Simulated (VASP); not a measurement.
# Ga3Sb (P1) in VASP: relaxation of cell and atoms with PBE

Aim: the relaxation of cell and atoms of Ga3Sb with PBE.

Everything below comes from runs of VASP 6.6.1. Logs are shortened: lines on timing, memory, paths and dates and some standing lists are left out, and cuts for length are marked.

## (1) The crystal as given

The typed cell holds 8 atoms: a = 6.405 Å, b = 6.239 Å, c = 12.793 Å, α = 143.27°, β = 144.44°, γ = 52.64°.

The cell was built by a generator and needn't be a form met in nature.

## (2) Relaxation of cell and atoms, PBE

File INCAR:

```
  PREC = Normal
  ENCUT = 520
  EDIFF = 1E-5
  ISMEAR = 0
  SIGMA = 0.15
  LREAL = Auto
  LASPH = True
  NELM = 80
  ALGO = Fast
  ISIF = 3
  LWAVE = False
  LCHARG = False
  GGA = PE
  IBRION = 2
  NSW = 110
  EDIFFG = -0.03
  ISYM = 0
  KPAR = 4
```

File KPOINTS:

```
Automatic mesh
0
Gamma
  6 6 6
```

File POSCAR:

```
Ga3Sb
1.0
   -2.1355204900      1.9610750800      5.7115082600
    1.8659074600     -1.9668844700      5.6188958800
    4.2328561000      3.8955840500    -11.4270954600
Ga Sb
6 2
Direct
    0.2241040300      0.2564460900      0.9923739400
    0.2364075500      0.2444882500      0.4949836900
    0.7534242200      0.7425651100      0.9952891400
    0.7578773700      0.7559896200      0.5026100100
    0.0029808900      0.0065757000      0.9966266400
    0.9944755400      0.9973260800      0.4989525000
    0.5056997800      0.5226200600      0.0080325600
    0.5131235000      0.5019880200      0.5068548100
```

Potentials or basis: VASP PAW PBE potentials, release 64 (Ga_d, Sb).

The run is started by

```bash
> cat potpaw_PBE.64/Ga_d/POTCAR potpaw_PBE.64/Sb/POTCAR > POTCAR
> mpirun -np 4 vasp_std > vasp.out
```

OUTCAR:

```text
PREC = Normal
   ENCUT = 520
   EDIFF = 1E-5
   ISMEAR = 0
   LREAL = Auto
   LASPH = True
   NELM = 80
   ISIF = 3
   GGA = PE
   IBRION = 2
   NSW = 110
   EDIFFG = -0.03
   ISYM = 0

 ion  position               nearest neighbor table
   1  0.224  0.256  0.992-   3 2.68   5 2.72   4 2.73   4 2.83   7 2.93
   2  0.236  0.244  0.495-   4 2.78   3 2.78   3 2.78   6 2.82   4 2.84   8 2.89
   3  0.753  0.743  0.995-   1 2.68   2 2.78   2 2.78   7 2.80   5 2.89
   4  0.758  0.756  0.503-   1 2.73   6 2.75   2 2.78   1 2.83   2 2.84   8 2.87
   5  0.003  0.007  0.997-   1 2.72   8 2.72   7 2.77   8 2.84   7 2.84   3 2.89
   6  0.994  0.997  0.499-   7 2.73   4 2.75   8 2.76   2 2.82   7 2.83   8 2.84
   7  0.506  0.523  0.008-   6 2.73   5 2.77   3 2.80   6 2.83   5 2.84   1 2.93
   8  0.513  0.502  0.507-   5 2.72   6 2.76   5 2.84   6 2.84   4 2.87   2 2.89

IMPORTANT INFORMATION: All symmetrisations will be switched off!
NOSYMM: (Re-)initialisation of all symmetry stuff for point group C_1.

----------------------------------------------------------------------------------------

                                     Primitive cell

  volume of cell :     176.2699

  direct lattice vectors                    reciprocal lattice vectors
    -2.135520490  1.961075080  5.711508260     0.003329528  0.255891022  0.088468535
     1.865907460 -1.966884470  5.618895880     0.253356115  0.001286686  0.094287509
     4.232856100  3.895584050-11.427095460     0.126243651  0.128532525  0.003069937

  length of vectors
     6.405278279  6.238768795 12.793402851     0.270772935  0.270335183  0.180187386

  position of ions in fractional coordinates (direct lattice)
     0.224104030  0.256446090  0.992373940
     0.236407550  0.244488250  0.494983690
     0.753424220  0.742565110  0.995289140
     0.757877370  0.755989620  0.502610010
     0.002980890  0.006575700  0.996626640
     0.994475540  0.997326080  0.498952500
     0.505699780  0.522620060  0.008032560
     0.513123500  0.501988020  0.506854810

  ion indices of the primitive-cell ions
   primitive index   ion index
                 1           1
                 2           2
                 3           3
                 4           4
                 5           5
                 6           6
                 7           7
                 8           8

----------------------------------------------------------------------------------------

 KPOINTS: Automatic mesh

Automatic generation of k-mesh.
 Grid dimensions read from file:
 generate k-points for:    6    6    6

 Generating k-lattice:

  Cartesian coordinates                     Fractional coordinates (reciprocal lattice)
     0.000554921  0.042648504  0.014744756     0.166666667  0.000000000  0.000000000
     0.042226019  0.000214448  0.015714585    -0.000000000  0.166666667  0.000000000
     0.021040609  0.021422088  0.000511656    -0.000000000  0.000000000  0.166666667

  Length of vectors
     0.045128823  0.045055864  0.030031231

  Shift w.r.t. Gamma in fractional coordinates (k-lattice)
     0.000000000  0.000000000  0.000000000

 Subroutine IBZKPT returns following result:
 ===========================================

 Found    112 irreducible k-points:

 Following reciprocal coordinates:
            Coordinates               Weight
  0.000000  0.000000  0.000000      1.000000
  0.166667  0.000000  0.000000      2.000000
  0.333333  0.000000 -0.000000      2.000000
  0.500000  0.000000  0.000000      1.000000
  0.000000  0.166667  0.000000      2.000000
  0.166667  0.166667  0.000000      2.000000
[... 16 lines left out ...]
  0.333333  0.000000  0.166667      2.000000
  0.500000  0.000000  0.166667      2.000000
 [... further k-points ...]
   k-points           NKPTS =    112   k-points in BZ     NKDIM =    112   number of bands    NBANDS=     52
   number of dos      NEDOS =    301   number of ions     NIONS =      8
   total plane-waves  NPLWV =  93312
   dimension x,y,z NGX =    36 NGY =   36 NGZ =   72
   dimension x,y,z NGXF=    72 NGYF=   72 NGZF=  144
   ions per type =               6   2
   NGX,Y,Z   is equivalent  to a cutoff of   9.34,  9.59,  9.36 a.u.
   NGXF,Y,Z  is equivalent  to a cutoff of  18.69, 19.19, 18.71 a.u.
 SYSTEM =  unknown system
   PREC   = normal    normal or accurate (medium, high low for compatibility)
   ISTART =      0    job   : 0-new  1-cont  2-samecut
   ICHARG =      2    charge: 1-file 2-atom 10-const
   ISPIN  =      1    spin polarized calculation?
   LNONCOLLINEAR =      F non collinear calculations
   LSORBIT =      F    spin-orbit coupling
   LASPH  =      T    aspherical Exc in radial PAW
   ENCUT  =  520.0 eV  38.22 Ry    6.18 a.u.  11.91 11.60 23.79*2*pi/ulx,y,z
   NELM   =     80;   NELMIN=  2; NELMDL= -5     # of ELM steps
   EDIFF  = 0.1E-04   stopping-criterion for ELM
   LREAL  =      T    real-space projection
   EDIFFG = -.3E-01   stopping-criterion for IOM
   NSW    =    110    number of steps for IOM
   IBRION =      2    ionic relax: 0-MD 1-quasi-New 2-CG
   NFREE  =      1    steps in history (QN), initial steepest desc. (CG)
   ISIF   =      3    stress and relaxation
   ISYM   =      0    0-nonsym 1-usesym 2-fastsym
   POTIM  = 0.5000    time-step for ionic-motion
   TEBEG  =    0.0;   TEEND  =   0.0 temperature during run
   PSTRESS=    0.0 pullay stress
   NELECT =      88.0000    total number of electrons
   NUPDOWN=      -1.0000    fix difference up-down
   EMIN   =  10.00;   EMAX   =-10.00  energy-range for DOS
   EFERMI =   0.00;   METHOD = LEGACY
   ISMEAR =     0;   SIGMA  =   0.15  broadening in eV -4-tet -1-fermi 0-gaus
   EFERMI_NEDOS =   21; number of points for ismear=-14 and -15
   IALGO  =     68    algorithm
   IMIX   =      4    mixing-type and parameters
     AMIX     =   0.40;   BMIX     =  1.00
     AMIX_MAG =   1.60;   BMIX_MAG =  1.00
  volume/ion in A,a.u.               =      22.03       148.69
  Fermi-wavevector in a.u.,A,eV,Ry     =   1.298703  2.454192 22.947970  1.686628
  Thomas-Fermi vector in A             =   2.430014
   LORBIT       =      0    0 simple, 1 ext, 2 COOP (PROOUT), +10 PAW based schemes
   GGA     = PE    functional components
   LHFCALC =     F    Hartree Fock is set to
   AEXX    =    0.0000 exact exchange contribution
   IVDW    =     0    specifies the selected vdW correction
   LEPSILON=     F    determine dielectric tensor
   LRPA    =     F    only Hartree local field effects (RPA)
 conjugate gradient relaxation of ions
 non-spin polarized calculation
 RMM-DIIS sequential band-by-band and
 Gauss-broadening in eV      SIGMA  =   0.15
  energy-cutoff  :      520.00
  volume of cell :      176.27
 maximum number of plane-waves:      4770
   NGX = 23   NGY = 23   NGZ = 47

--------------------------------------- Ionic step        1  -------------------------------------------

 number of electron      87.9999967 magnetization

 Free energy of the ion-electron system (eV)
  ---------------------------------------------------
  ext. energy  EPLUGINS =         0.00000000
  ---------------------------------------------------
  free energy    TOTEN  =       -25.14553425 eV

  energy without entropy =      -25.11302883  energy(sigma->0) =      -25.12928154

------------------------ aborting loop because EDIFF is reached ----------------------------------------

  FORCE on cell =-STRESS in cart. coord.  units (eV):
  Direction    XX          YY          ZZ          XY          YZ          ZX
  --------------------------------------------------------------------------------------
  -------------------------------------------------------------------------------------
  Total        2.6112729      3.4583763      1.6617997      0.7011461     -0.0856026      0.2893029
  in kB       23.7347541     31.4343668     15.1046669      6.3729567     -0.7780712      2.6295732
  external PRESSURE =      23.4245959 kB  Pullay stress =       0.0000000 kB
[... 107 lines left out ...]
  FREE ENERGIE OF THE ION-ELECTRON SYSTEM (eV)
  ---------------------------------------------------
  free  energy   TOTEN  =       -25.2358794679 eV

  energy  without entropy=      -25.2068757410  energy(sigma->0) =      -25.22137760

[... ionic steps 4 to 29 ...]

--------------------------------------- Ionic step       30  -------------------------------------------

 number of electron      88.0000008 magnetization

------------------------ aborting loop because EDIFF is reached ----------------------------------------

  FORCE on cell =-STRESS in cart. coord.  units (eV):
  Direction    XX          YY          ZZ          XY          YZ          ZX
  --------------------------------------------------------------------------------------
  -------------------------------------------------------------------------------------
  Total        0.0133361      0.0163273     -0.0458067     -0.0342625      0.0410020      0.0062489
  in kB        0.1159148      0.1419139     -0.3981444     -0.2978038      0.3563833      0.0543146
  external PRESSURE =      -0.0467719 kB  Pullay stress =       0.0000000 kB
[... 69 lines left out ...]
  energy  without entropy=      -25.2559821759  energy(sigma->0) =      -25.27100568

--------------------------------------- Ionic step       32  -------------------------------------------

 number of electron      88.0000006 magnetization

 Free energy of the ion-electron system (eV)
  ---------------------------------------------------
  ext. energy  EPLUGINS =         0.00000000
  ---------------------------------------------------
  free energy    TOTEN  =       -25.28603930 eV

  energy without entropy =      -25.25599008  energy(sigma->0) =      -25.27101469

 E-fermi :   5.4041     XC(G=0): -10.1870

 val. band max:        5.4037631982   @ k =   0.3333   0.1667   0.3333
 cond. band min:       5.4210959084   @ k =   0.1667   0.3333   0.3333
 fundamental gap:      0.0173327102
 Fermi energy:         5.4040514519

 k-point     1 :       0.0000    0.0000    0.0000
  band No.  band energies     occupation
      1      -9.6794      2.00000
      2      -9.6484      2.00000
      3      -9.6437      2.00000
      4      -9.5942      2.00000
      5      -9.5908      2.00000
      6      -9.5729      2.00000
[... 1309 lines left out ...]
     51       8.9062      0.00000
     52       8.9464      0.00000

 [... further k-points ...]
[... 5 lines left out ...]
  --------------------------------------------------------------------------------------
  -------------------------------------------------------------------------------------
  Total        0.1083385      0.1040459      0.1327298     -0.0092510      0.0455759      0.0115869
  in kB        0.9418079      0.9044920      1.1538464     -0.0804205      0.3962007      0.1007275
  external PRESSURE =       1.0000488 kB  Pullay stress =       0.0000000 kB
[... 23 lines left out ...]
  FREE ENERGIE OF THE ION-ELECTRON SYSTEM (eV)
  ---------------------------------------------------
  free  energy   TOTEN  =       -25.2860392977 eV

  energy  without entropy=      -25.2559900833  energy(sigma->0) =      -25.27101469

 reached required accuracy - stopping structural energy minimisation
```

It took 54 min on 4 MPI ranks of Intel Xeon 6975P-C (Granite Rapids), shared host; peak memory 0.75 GiB.

What came out:

| Quantity | Value |
| --- | --- |
| Free energy | -25.2860 eV |
| Relaxed volume | 23.04 Å³/atom |
| Relaxed cell | a = 6.409 Å, b = 6.402 Å, c = 12.836 Å, α = 143.58°, β = 143.63°, γ = 52.48° |
| Space group after relaxing (to 0.05 Å) | P1 (No. 1) |
| Energy gained by relaxing | 17.6 meV/atom |
| Ionic steps | 32 |
| Pressure after relaxing | 0.1 GPa |
| Largest force after relaxing | 0.017 eV/Å |
| Band gap on the k mesh | none (metal or under the smearing width) |

Forces on the atoms (eV/Å):
```
Ga   0.005 -0.015  0.006
Ga   0.007 -0.002  0.002
Ga  -0.011  0.002 -0.003
Ga  -0.003  0.005 -0.010
Ga  -0.002  0.009  0.005
Ga   0.003 -0.004  0.003
Sb  -0.002  0.006 -0.004
Sb   0.003  0.000  0.002
```

The path:
```csv
step,energy change (eV),largest force (eV/Å),pressure (GPa),volume (Å³)
1,0.0000,0.4331,2.34,176.27
2,-0.0899,0.3204,-0.24,184.61
3,-0.0903,0.3036,-0.79,185.67
4,-0.0903,0.3353,-0.23,185.03
5,-0.0904,0.3096,-0.46,185.35
6,-0.1095,0.2259,-0.18,184.67
7,-0.1205,0.1585,-0.01,184.05
8,-0.1232,0.2109,0.36,182.81
9,-0.1252,0.1238,0.08,183.38
10,-0.1252,0.1488,0.09,183.25
11,-0.1320,0.0822,0.11,183.46
12,-0.1337,0.0802,0.16,183.55
13,-0.1344,0.1117,0.09,183.75
14,-0.1345,0.0956,0.07,183.66
15,-0.1346,0.1026,0.00,183.69
16,-0.1382,0.0669,0.10,183.83
17,-0.1385,0.0638,0.07,183.85
18,-0.1386,0.0612,-0.04,183.89
19,-0.1385,0.0631,0.27,183.87
20,-0.1386,0.0625,0.19,183.88
21,-0.1398,0.0381,-0.17,185.32
22,-0.1399,0.0463,-0.03,184.99
23,-0.1399,0.0395,-0.18,185.12
24,-0.1399,0.0512,-0.04,185.05
25,-0.1399,0.0390,-0.29,185.09
26,-0.1386,0.0193,0.31,183.06
27,-0.1402,0.0520,-0.10,184.50
28,-0.1401,0.0171,0.23,184.03
29,-0.1402,0.0487,0.06,184.31
30,-0.1402,0.0417,0.00,184.33
31,-0.1405,0.0089,0.19,184.30
32,-0.1405,0.0167,0.10,184.30
```

Final structure:
```
CELL_PARAMETERS angstrom
-2.01594 1.99392 5.74766
1.99140 -2.00960 5.74345
4.03005 4.01869 -11.50541
ATOMIC_POSITIONS crystal
Ga 0.24863 0.25822 0.99761
Ga 0.24418 0.24699 0.49420
Ga 0.73973 0.75338 0.99486
Ga 0.74292 0.74724 0.49771
Ga 0.00391 0.01101 0.00237
Ga 0.00259 0.00007 0.50352
Sb 0.50320 0.50941 0.00322
Sb 0.50293 0.50168 0.50223
```

Levels at points of the mesh, in eV from the Fermi level:
```csv
k point,band 42,band 43,band 44,band 45,band 46,band 47
"(0.00, 0.00, 0.00)",-1.61,-1.45,-1.42,-1.40,-1.38,0.35
"(0.50, 0.00, 0.00)",-0.17,0.35,0.37,1.85,1.87,2.07
"(0.00, 0.50, 0.00)",-0.17,0.36,0.36,1.87,1.87,2.07
"(0.50, 0.50, 0.00)",-1.84,-1.61,-1.45,-0.51,0.41,1.40
"(0.00, 0.00, 0.50)",-3.16,-1.57,-1.56,0.33,0.33,3.45
"(0.50, 0.00, 0.50)",-1.71,-0.97,-0.95,0.52,0.55,1.40
"(0.00, 0.50, 0.50)",-1.70,-0.97,-0.96,0.52,0.54,1.39
"(0.50, 0.50, 0.50)",-0.83,-0.37,-0.36,0.70,0.71,1.28
```
